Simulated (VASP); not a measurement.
# KCl: relaxation of the cell

KCl, Pm-3m (no. 221), 2 atoms in the cell. PBEsol; PAW potentials K_sv_GW, Cl_GW (PBE set).

What the run is for: choice of potentials; Relaxation passes: 2.

## Input

INCAR.step1:
```
GGA = PS
ISMEAR = 0
SIGMA = 0.03
LWAVE = F
LCHARG = F
NSW = 60
PREC = Accurate
LASPH = T
LREAL = F
ALGO = Normal
EDIFF = 1E-7
NELM = 120
GGA_COMPAT = F
IBRION = 2
ISIF = 3
EDIFFG = -0.005
NELMIN = 4
ENCUT = 500
EFERMI = MIDGAP
```

INCAR.step3, as INCAR.step1 but for:
```
- NSW = 60
- IBRION = 2
- ISIF = 3
- EDIFFG = -0.005
- NELMIN = 4
+ ISIF = 2
```

KPOINTS:
```
k-points
0
Gamma
  6 6 6
```

POSCAR.step1:
```
KCl
1.0
    3.8391960000      0.0000000000      0.0000000000
    0.0000000000      3.8391960000      0.0000000000
    0.0000000000      0.0000000000      3.8391960000
K Cl
1 1
Direct
    0.0000000000      0.0000000000      0.0000000000
    0.5000000000      0.5000000000      0.5000000000
```

Commands (each step's output is kept before the next begins):
```
cat potpaw_PBE.64/K_sv_GW/POTCAR potpaw_PBE.64/Cl_GW/POTCAR > POTCAR
cp INCAR.step1 INCAR
cp POSCAR.step1 POSCAR
mpirun -np 1 vasp_std > vasp.out
cp CONTCAR POSCAR
mpirun -np 1 vasp_std > vasp.out
cp CONTCAR POSCAR
cp INCAR.step3 INCAR
mpirun -np 1 vasp_std > vasp.out
```

## Result

- Volume (A^3): 51.996
- Pressure left (GPa): -0.02
- Ionic steps: 6
- SCF steps in all: 79

Ionic steps, the passes one after another, each with its plane waves set up anew:

| Step | Energy (eV) | Volume (A^3/atom) | Pressure (GPa) | SCF steps |
|---|---|---|---|---|
| 1 | -9.30826 | 28.2938 | -1.54 | 14 |
| 2 | -9.32520 | 27.1927 | -0.90 | 10 |
| 3 | -9.33200 | 26.0656 | -0.04 | 12 |
| 4 | -9.33201 | 26.0187 | 0.00 | 8 |
| 5 | -9.33014 | 26.0187 | -0.03 | 14 |
| 6 | -9.33015 | 25.9980 | -0.02 | 7 |

The volume after each pass is 26.0187, 25.9980 A^3/atom.

Limits: this is another structure than the stable one of the compound.

VASP 6.6.1 took 59 s on 1 core (Intel Xeon Platinum 8488C (Sapphire Rapids)), a shared host.
